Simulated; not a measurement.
**GeSe2: a single-point run**

Aim: a sound single-point run of GeSe2. The structure is shown as the input types it. The cell is built on a prototype (CdI2 type) and needn't be the phase found in nature.

Program: an electronic-structure code. Level of theory: density functional or hybrid calculation with the settings of its input, plane waves (as first typed). These are calculated values, not measurements.

2 further runs of the same task are left out: 2 that didn't finish.

### 1 The system as given

The structure is trigonal, space group P-3m1 (No. 164). The conventional cell has a = 3.598 Å, b = 3.598 Å, c = 6.146 Å, α = 90.00°, β = 90.00°, γ = 120.00°. Ge (site symmetry -3m) has 6 Se at 2.56 Å as nearest neighbours. Se (site symmetry 3m) has 3 Ge at 2.56 Å as nearest neighbours.

As a file:

```cif
data_structure
_symmetry_space_group_name_H-M 'P-3m1'
_symmetry_Int_Tables_number 164
_cell_length_a 3.5983
_cell_length_b 3.5983
_cell_length_c 6.1462
_cell_angle_alpha 90.000
_cell_angle_beta 90.000
_cell_angle_gamma 120.000
_cell_volume 68.92
loop_
_atom_site_label
_atom_site_type_symbol
_atom_site_symmetry_multiplicity
_atom_site_Wyckoff_symbol
_atom_site_fract_x
_atom_site_fract_y
_atom_site_fract_z
_atom_site_occupancy
Ge1 Ge 1 a 0.00000 0.00000 0.00000 1
Se1 Se 2 d 0.33333 0.66667 0.24238 1
```

### 2 Running it

input.yaml reads:

```yaml
crystal:
  lattice:
    - [3.5983186786, 0.0, 0.0]
    - [-1.7991593393, 3.1162353866, 0.0]
    - [0.0, 0.0, 6.1461566117]
  atoms:
    - { symbol: Ge, position: [0.0, 0.0, 0.0] }
    - { symbol: Se, position: [0.3333333333, 0.6666666667, 0.2423790611] }
    - { symbol: Se, position: [0.6666666667, 0.3333333333, 0.7576209389] }
kpoints:
  mp_grid: { grid: [6, 6, 4] }
hamiltonian:
  xc: r2scan
scf:
  occupations: { method: fermi_dirac, width: 0.02 }
  n_extra_bands: 4
  convergence: { dr2_threshold: 0.01 }
  max_iter: 61
output:
  forces: true
  stress: true
  eigenvalues: true
```

Run with:

```
$ dft run input.yaml --threads 4 --pin off --max-ram 3686MiB --backend cpu --events-out ev --progress --plain --runs-dir out
```

Q: Will this input give a usable result? If not, why, and what should change?

The run converged and reported no error, with warnings (force scf threshold loose, stress scf threshold loose). Its log warns: «scf.convergence.dr2_threshold = 1e-2 eV is looser than this run's default, which is 1e-7 eV or tighter. The error in the forces grows as the threshold's square root ...»

The threshold asked is loose, but the program put off the close and ended at dr2 = 3.2e-7, so little accuracy was lost here.

Run again and compare: delete scf.convergence.dr2_threshold (the default then holds).

Time and hardware: of two timed runs behind this (inputs of 3 atoms), the shorter needed 6.6 s of wall time and the longer 6.7 s, on 4 threads (processor not recorded). Of these: r2SCAN single point, 6.6 s. The program was a development build.
